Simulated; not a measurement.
**Computed properties of TiAs**

```yaml
crystal:
  lattice:
    - [0.00000, 2.88130, 2.88130]
    - [2.88130, 0.00000, 2.88130]
    - [2.88130, 2.88130, 0.00000]
  atoms:
    - { symbol: Ti, position: [0.00000, 0.00000, 0.00000] }
    - { symbol: As, position: [0.25000, 0.25000, 0.25000] }
```

Atoms are numbered in the order listed.

The cell was built from the zincblende type and relaxed in the same program, and has space group F-43m; it needn't be a known or the stable phase.

Spin polarisation is left out, and whether a magnetic state lies lower isn't shown here.

Levels of theory: DFT, PBE, all-electron LAPW, scalar-relativistic; DFT, PBE, PAW with the program's default frozen-core files, scalar-relativistic.

For LAPW: a Γ-centred 12×12×12 k mesh, Fermi–Dirac smearing of 0.03 eV, basis error target 1 meV/atom, no spin polarisation. PAW takes a cutoff of 420 eV at this cell. The runs share mesh, smearing and spin set-up. Values come from LAPW unless marked.

| Quantity | Value |
| --- | --- |
| Bader charges (from the PAW run) | Ti1 +1.36, As2 -1.36 e |
| Density of states at the Fermi level (0.2 eV bin) | 2.16 states/eV per cell |
| Pressure at this cell | -0.01 GPa |
| Volume per atom | 23.92 Å³ |

Q: Give the computed value. Band gap.

A: none: with an odd electron count and no spin polarisation the bands can't all be full, a metal in this set-up (spin order or a larger cell could open a gap).

Q: Give the computed value. Löwdin charges (with 0.10 e of the cell spilling out of the atomic basis, so their sizes and signs hang on that basis).

A: Ti1 0.72, As2 -0.62 e.

Time and hardware: of two timed runs behind this (inputs of 2 atoms), the shorter took 28 s of wall time and the longer 35 s, on one thread (processor not recorded). The program was a development build.
